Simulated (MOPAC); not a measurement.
## GaN: one setting at a time in MOPAC

Simulated with MOPAC 23.2.5. This is a test of settings. The cell was built from a prototype and was relaxed with r2SCAN in plane waves (unnamed code). Not every such cell is a known phase. All runs are without spin polarisation.

Space group P6_3mc (No. 186), hexagonal; a = 3.183 Å, c = 5.184 Å in the conventional setting, 11.37 Å³ an atom. Around Ga lie 4 N at 1.95 Å; around N lie 4 Ga at 1.95 Å.

The base run uses PM7 on a cluster of 72 atoms.

```
PM7 1SCF GRADIENTS AUX(PRECISION=6) THREADS=1
crystal as a cluster of 3x3x2 conventional cells

Ga -0.000000 1 1.837792 1 10.362654 1
Ga 1.591575 1 0.918896 1 2.587216 1
N -0.000000 1 1.837792 1 1.948456 1
N 1.591575 1 0.918896 1 4.540269 1
Ga -0.000000 1 1.837792 1 5.179028 1
Ga 1.591575 1 0.918896 1 7.770841 1
N -0.000000 1 1.837792 1 7.132082 1
N 1.591575 1 0.918896 1 9.723894 1
Ga -1.591575 1 4.594480 1 10.362654 1
Ga -0.000000 1 3.675584 1 2.587216 1
N -1.591575 1 4.594480 1 1.948456 1
N -0.000000 1 3.675584 1 4.540269 1
Ga -1.591575 1 4.594480 1 5.179028 1
Ga -0.000000 1 3.675584 1 7.770841 1
N -1.591575 1 4.594480 1 7.132082 1
N -0.000000 1 3.675584 1 9.723894 1
Ga -3.183149 1 7.351169 1 10.362654 1
Ga -1.591575 1 6.432273 1 2.587216 1
N -3.183149 1 7.351169 1 1.948456 1
N -1.591575 1 6.432273 1 4.540269 1
Ga -3.183149 1 7.351169 1 5.179028 1
Ga -1.591575 1 6.432273 1 7.770841 1
N -3.183149 1 7.351169 1 7.132082 1
[... 35 lines left out ...]
N 4.774724 1 4.594480 1 1.948456 1
N 6.366299 1 3.675584 1 4.540269 1
Ga 4.774724 1 4.594480 1 5.179028 1
Ga 6.366299 1 3.675584 1 7.770841 1
N 4.774724 1 4.594480 1 7.132082 1
N 6.366299 1 3.675584 1 9.723894 1
Ga 3.183149 1 7.351169 1 10.362654 1
Ga 4.774724 1 6.432273 1 2.587216 1
N 3.183149 1 7.351169 1 1.948456 1
N 4.774724 1 6.432273 1 4.540269 1
Ga 3.183149 1 7.351169 1 5.179028 1
Ga 4.774724 1 6.432273 1 7.770841 1
N 3.183149 1 7.351169 1 7.132082 1
N 4.774724 1 6.432273 1 9.723894 1
Tv 9.549448 1 0.000000 1 0.000000 1
Tv -4.774724 1 8.270065 1 0.000000 1
Tv 0.000000 1 0.000000 1 10.367250 1
```

Command: `mopac run.mop`. It took 26 s on 1 thread of Arm Neoverse V1 (shared host), peak memory 0.028 GiB.

It converged with a gap of 3.32 eV. MOPAC's gap is a Hartree-Fock orbital gap, usually far wider than a measured one, and its energy is the heat of formation.

Each further run moved one setting: method (Hamiltonian); CHARGE (charge of the cell); cluster (size of the cluster in conventional cells). Changes are from the base run, which isn't itself converged in every setting; energies of another Hamiltonian, functional, basis or charge aren't compared.

```csv
setting,how it ended,gap change (eV),energy change (meV/atom),time (s)
method = RM1,refused,–,–,0.05
method = PM6-ORG,refused,–,–,0.05
method = AM1,converged,3.92,–,4.4
method = PM6-D3H4,converged,1.69,–,4.2
CHARGE = 2 (poor on purpose),refused,–,–,0.05
cluster = 1x1x1 (poor on purpose),refused,–,–,0.05
```

With method = RM1 nothing was computed: the Hamiltonian has no parameters for an element here. With method = PM6-ORG nothing was computed: the Hamiltonian has no parameters for an element here. With CHARGE = 2 nothing was computed: the program refuses a charged unit cell. With cluster = 1x1x1 nothing was computed: the program stopped at its input check.

The end of the log, shortened, for method = RM1:

```
    NO.       ATOM           X           Y           Z
  N: (RM1): G.B. ROCHA, R.O. FREIRE, A.M.SIMAS, J.J.P. STEWART, J. COMP. CHEM. 27, 1101 (2006)
 DATA ARE NOT AVAILABLE FOR ELEMENT NO. 31
          SOME ELEMENTS HAVE BEEN SPECIFIED FOR WHICH
          NO PARAMETERS ARE AVAILABLE.  CALCULATION STOPPED.
          Parameters for some elements are missing
           Empirical Formula: N36 Ga36  =    72 atoms
 *     Error and normal termination messages reported in this calculation     *
 * Parameters for some elements are missing                                   *
 * JOB ENDED NORMALLY                                                         *
 TOTAL JOB TIME:             0.01 SECONDS
 == MOPAC DONE ==
```

Spin-orbit coupling is left out.
